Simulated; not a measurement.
## CdO (zincblende) under strain

Zincblende CdO, relaxed with r2SCAN. The symmetry is F-43m (No. 216, cubic); a = 5.071 Å in the conventional setting, 16.30 Å³ an atom. Cd has 4 O at 2.20 Å; O has 4 Cd at 2.20 Å.

The axes x, y and z are those of this cell:
```
Cd O
1.0
     0.00000    2.53572    2.53572
     2.53572    0.00000    2.53572
     2.53572    2.53572    0.00000
Cd O
1 1
Direct
  0.00000 0.00000 0.00000
  0.25000 0.25000 0.25000
```

Unstrained: The HSE06 gap is direct at Γ: 0.990 eV. Meshes: HSE06 6×6×6. Strains are changes of length per length, and xy shears are angles. After each strain the atoms were relaxed again with r2SCAN within the symmetry that the strain leaves, so tilts or polar shifts that break it weren't tested; points keep the names that they have in the unstrained zone. Spin-unpolarised throughout. Whether this structure exists isn't addressed.

Changes of the least gap in eV (an overlap counts as a negative gap):
```json
{"strain": "uniaxial -3.0 % along z", "volume change (%)": "-3.0", "space group": "I-4m2", "HSE06": "-0.041"}
{"strain": "uniaxial +2.5 % along x", "volume change (%)": "+2.5", "space group": "I-4m2", "HSE06": "-0.024"}
{"strain": "epitaxial +1.5 % in the plane normal to [111], free normal strain -1.81 %", "volume change (%)": "+1.2", "space group": "R3m", "HSE06": "-0.011"}
{"strain": "isotropic -1.5 % on every length", "volume change (%)": "-4.4", "space group": "F-43m", "HSE06": "+0.003"}
{"strain": "xy shear, engineering strain (angle) +1.5 %", "volume change (%)": "0.0", "space group": "Imm2", "HSE06": "-0.004"}
```

Uniaxial -3.0 % along z, other directions held. HSE06: the gap goes from 0.990 to 0.949 eV (-0.041 eV); with HSE06 the top three valence levels at Γ, degenerate before, become 1+2 from the top over 70 meV.

Uniaxial +2.5 % along x, other directions held. HSE06: the gap goes from 0.990 to 0.966 eV (-0.024 eV); with HSE06 the top three valence levels at Γ, degenerate before, become 2+1 from the top over 58 meV.

Epitaxial +1.5 % in the plane normal to [111], free normal strain -1.81 %. HSE06: the gap goes from 0.990 to 0.979 eV (-0.011 eV).

Isotropic -1.5 % on every length. HSE06: the gap goes from 0.990 to 0.993 eV (+0.003 eV). For HSE06, dE_g/d ln V = -0.1 eV over this step.

Xy shear, engineering strain (angle) +1.5 %. HSE06: the gap goes from 0.990 to 0.986 eV (-0.004 eV).

Spin-orbit coupling is left out.

The meshes of the hybrids are coarse, so their gaps aren't converged to the digits shown.

The splittings at Γ are without spin-orbit coupling, which regroups them where it is of like size or larger.

Cost: 6 timed runs behind this (HSE06 single point; inputs of 2 atoms) needed 72 s to 1.7 min of wall time each (median 82 s), on 2 threads (processor not recorded). Launch command: `dft run input.yaml --threads 2 --pin off --max-ram 2211MiB --backend cpu --events-out ev --progress --plain --runs-dir out`. The program was a development build.
